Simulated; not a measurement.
The calculation used DFT PBE, scalar-relativistic, plane waves, PAW. All cells share a 420 eV cutoff and Γ-centred k meshes spaced about 0.3 Å⁻¹ or finer (0.25 for metals, 2π included). No spin polarisation.

Relaxed forms of Si₄Ge₃:

Cell 1.

Space group R-3m:H (No. 166). a = 3.670 Å, b = 3.670 Å, c = 32.199 Å, α = 90.00°, β = 90.00°, γ = 120.00°
```json
{"atom": "Si", "site": "6c", "symmetry": "3m", "x": "0.6667", "y": "0.3333", "z": "0.7570"}
{"atom": "Si", "site": "6c", "symmetry": "3m", "x": "0.3333", "y": "0.6667", "z": "0.9490"}
{"atom": "Ge", "site": "3a", "symmetry": "-3m", "x": "0.0000", "y": "0.0000", "z": "0.0000"}
{"atom": "Ge", "site": "6c", "symmetry": "3m", "x": "0.3333", "y": "0.6667", "z": "0.8059"}
```

Cell 2.

Space group R-3:H (No. 148). a = 10.440 Å, b = 10.440 Å, c = 9.673 Å, α = 90.00°, β = 90.00°, γ = 120.00°
```tsv
atom	site	symmetry	x	y	z
Si	18f	1	0.9492	0.7637	0.2043
Si	6c	3.	0.0000	0.0000	0.8767
Ge	18f	1	0.1928	0.9502	0.5453
```

Problem. How do gap and energy differ between these forms?

Solution. Gaps on the mesh: 0.71 eV for cell 2, none for cell 1. Lowest in energy is cell 2; cell 1 lies 297 meV/atom higher. The lowest form also has the widest gap. Counting Ge atoms around Si (those within 1.25 times the shortest such distance or 1.15 times the sum of covalent radii; a plus sign parts nearer from farther groups; the shortest distance is added where it is long for a bond; a slash parts the counts of unlike sites): cell 1 (R-3m, 17.9 Å³/atom) has Si 3; cell 2 (R-3, 21.7 Å³/atom) has Si 2/6+9 from 3.9 Å.

Gaps are read on each cell's k mesh and can be smaller between its points; Kohn–Sham gaps at this level usually fall short of measured ones, and a small gap can close altogether. With atoms moved at random, cell 2 came back. Cell 1 had no clear such test and can be a saddle point. Some types were kept out of the candidates beforehand, so the set may lack a known form.

Cost: of two of the runs behind this (PBE cell relaxation; inputs of 7 to 14 atoms), the shorter took 4.3 min of wall time and the longer 4.8 min, on one thread of Intel Xeon Platinum 8259CL (Skylake/Cascade Lake). Launch command: `dft run input.yaml --threads 1 --pin off --max-ram 2560MiB --backend cpu --events-out ev --progress --plain --runs-dir out`. The hosts were shared with other jobs. The program was a development build.
